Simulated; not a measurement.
VCo3: settings compared

The command:

```bash
dft run input.yaml --threads 1 --pin off --max-ram 2560MiB --backend cpu --events-out ev --progress --plain --runs-dir out
```

Input:

```yaml
crystal:
  lattice:
    - [5.126462, 0.0, 0.0]
    - [-2.563231, 4.439649, 0.0]
    - [0.0, 0.0, 4.114075]
  atoms:
    - { symbol: V, position: [0.3333, 0.6667, 0.25] }
    - { symbol: V, position: [0.6666, 0.3333, 0.75] }
    - { symbol: Co, position: [0.8373, 0.6746, 0.25] }
    - { symbol: Co, position: [0.1627, 0.8373, 0.75] }
    - { symbol: Co, position: [0.3254, 0.1627, 0.25] }
    - { symbol: Co, position: [0.1627, 0.3254, 0.75] }
    - { symbol: Co, position: [0.8373, 0.1627, 0.25] }
    - { symbol: Co, position: [0.6746, 0.8373, 0.75] }
  symmetry: { tolerance: 0.0003 }
kpoints:
  mp_grid: { grid: [4, 4, 5], shift: [0, 0, 0] }
magnetization:
  spin_polarized: false
scf:
  occupations: { method: fermi_dirac }
hamiltonian:
  pseudopotentials: { kind: paw }
  xc: pbesol
basis:
  ecutwfc: 420
output:
  forces: true
  stress: true
  eigenvalues: true
```

Origin of the cell: a known structure type with other elements, at an estimated volume, so it need not be a known compound.

The smearing width isn't typed, so it takes its default of 0.1 eV.

Output of this run (shortened):

```
Warning: the atoms were moved onto the symmetric positions of the space group found under crystal.symmetry.tolerance 3.0e-4 (fractional; no operation is sought that the atoms, as they stand i […]
Pseudopotentials: kind: paw
Pseudopotential: V, paw, valence charge 13, recommended cutoff 420 eV (normal), V.paw
Pseudopotential: Co, paw, valence charge 17, recommended cutoff 420 eV (normal), Co.paw
Functional definition: PBEsol
  exchange = pbesol_x
  correlation = pbesol_c
Crystal: 8 atoms, lattice volume = 93.635 Å³
Basis set: ecut = 420 eV, 1843 PW (Γ), exchange–correlation on 72×72×60 points (8 copies of the dense FFT grid, shifted against one another)
Bands: 77, of which v1, the nominal top of the filled ones, is band 64 counted from 1 (63 counted from 0)
Symmetry: 24 space group operations
Space group: P63/mmc (ITA 194), of the structure as read, at distance tolerance 1.4e-3 Å
k-points: 12 of 80
[… 5 lines left out …]
Initial density: superposition of atomic densities (neutral atoms: chi_scale 0, normalization atom), corrected by the library's trained network
Functional: x = pbesol(κ = 0.804, μ = 0.123457), c = pbesol(β = 0.046)
SCF iter   1: F=—  HF=-36329.579666 eV  Δρ=3.83e-2  dr2=1.10e0
SCF iter   2: F=—  HF=-36329.520885 eV  Δρ=1.19e-2  dr2=1.59e-1
SCF iter   3: F=—  HF=-36329.514535 eV  Δρ=4.49e-3  dr2=2.46e-2
SCF iter   4: F=—  HF=-36329.513519 eV  Δρ=6.83e-4  dr2=2.34e-4
SCF iter   5: F=—  HF=-36329.513562 eV  Δρ=1.30e-4  dr2=4.78e-6
SCF iter   6: F=—  HF=-36329.513549 eV  Δρ=7.26e-5  dr2=5.04e-6
SCF iter   7: F=—  HF=-36329.513549 eV  Δρ=2.33e-5  dr2=2.70e-7
SCF iter   8: F=-36329.513549 eV  HF=-36329.513549 eV  Δρ=6.24e-6  dr2=2.61e-8
SCF 1 converged in 8 iterations: F = -36329.513549 eV  dr2 = 2.61e-8
SCF converged after 8 iterations
Free energy (F): -36329.513549 eV
Harris-Foulkes:  -36329.513549 eV  (|F-HF|=1.74e-8)
Internal energy: -36329.187656 eV  (E = F + TS)
E sigma→0 (E₀):  -36329.350602 eV
Entropy (-TS):   -0.325893 eV (-40.737 meV/atom)
Fermi energy:    17.408743 eV
--- Per-component energies (eV) ---
  E_band       = -1837.925169
  E_kinetic    = 3394.023527
  E_local      = -19526.845180  (includes V_loc(G=0)·N_el)
  E_nonlocal   = 2630.169333
  E_hartree    = 8261.739283
  E_xc         = -1205.157331
  E_vxc        = -1556.366166  (∫ρ·V_xc dr)
  E_paw        = -11058.144703  (= ΣΔE_a)
  E_vpaw       = -3302.381573  (= ΣTr[D̂ρ^β])
  E_aug_tail   = 0.000749  (compensation charges beyond the density's cutoff)
  E_ewald      = -18826.403207
  E_core_change = 1.429874  (= ΣΔE_core)
  E_smearing   = -0.325893  (= −TS)
  Σ components = -36329.513549   (vs F -36329.513549, Δ=0.00e0)
--- Forces (eV/Å), atoms counted from 1 ---
  atom   1  V      0.000000     0.000000     0.000000
  atom   2  V     -0.000000    -0.000000     0.000000
  atom   3  Co     0.000000    -0.009272     0.000000
  atom   4  Co     0.008030    -0.004636     0.000000
  atom   5  Co     0.008030     0.004636     0.000000
  atom   6  Co    -0.000000     0.009272     0.000000
  atom   7  Co    -0.008030     0.004636     0.000000
  atom   8  Co    -0.008030    -0.004636     0.000000
  max |Σ_I F_I| component: 2.60e-18 eV/Å
--- Stress (GPa, compression-positive) ---
      -24.400948      -0.000000       0.000000
        0.000000     -24.400948       0.000000
        0.000000       0.000000     -24.793837
  P = ⅓ Tr σ = -24.5319 GPa (-245.319 kbar)
```

The same input was run again with these changes:

1. `scf.initial_density.chi_scale` default → 0.1; `scf.n_extra_bands` default → 4; `scf.mixing.preconditioner` default → kerker
2. `basis.xc_grid` default → 1; `kpoints.mp_grid.grid` [4, 4, 5] → [1, 1, 2]
3. `scf.mixing.algorithm` default → broyden; `scf.mixing.beta` default → 0.7; `scf.mixing.ndim` default → 16
4. `magnetization` { spin_polarized: false } → default; `crystal.atoms[0].spin` default → 2.0; `scf.max_iter` default → 60; typed moments: V1 2

| run | end | SCF iterations | P (GPa) | max force component (eV/Å) | gap on mesh (eV) | moment (μB) | ΔE(σ→0) (meV/atom) |
| --- | --- | --- | --- | --- | --- | --- | --- |
| base | converged | 8 | -24.53 | 0.009 | none | – | 0 |
| 1 | converged | 12 | -24.53 | 0.009 | none | – | -0.02 |
| 2 | converged | 9 | -17.53 | 0.430 | – | – | 691.30 |
| 3 | converged | 9 | -24.53 | 0.009 | none | – | 0.00 |
| 4 | input refused | 0 | – | – | – | – | – |

Energies are compared only where functional, datasets, charge and starting cell are the same.

Not properties of the system: run 2 (too coarse or loose: `kpoints.mp_grid.grid` = [1, 1, 2]).

Caveats of the base run: no spin polarisation, so a magnetic state may lie lower; the k mesh is coarse if the cell is a metal.

The base run took 3.4 s on 1 thread of Intel(R) Xeon(R) 6975P-C (Granite Rapids), with other jobs on the host, peak memory 0.46 GiB, from the program's own first density.
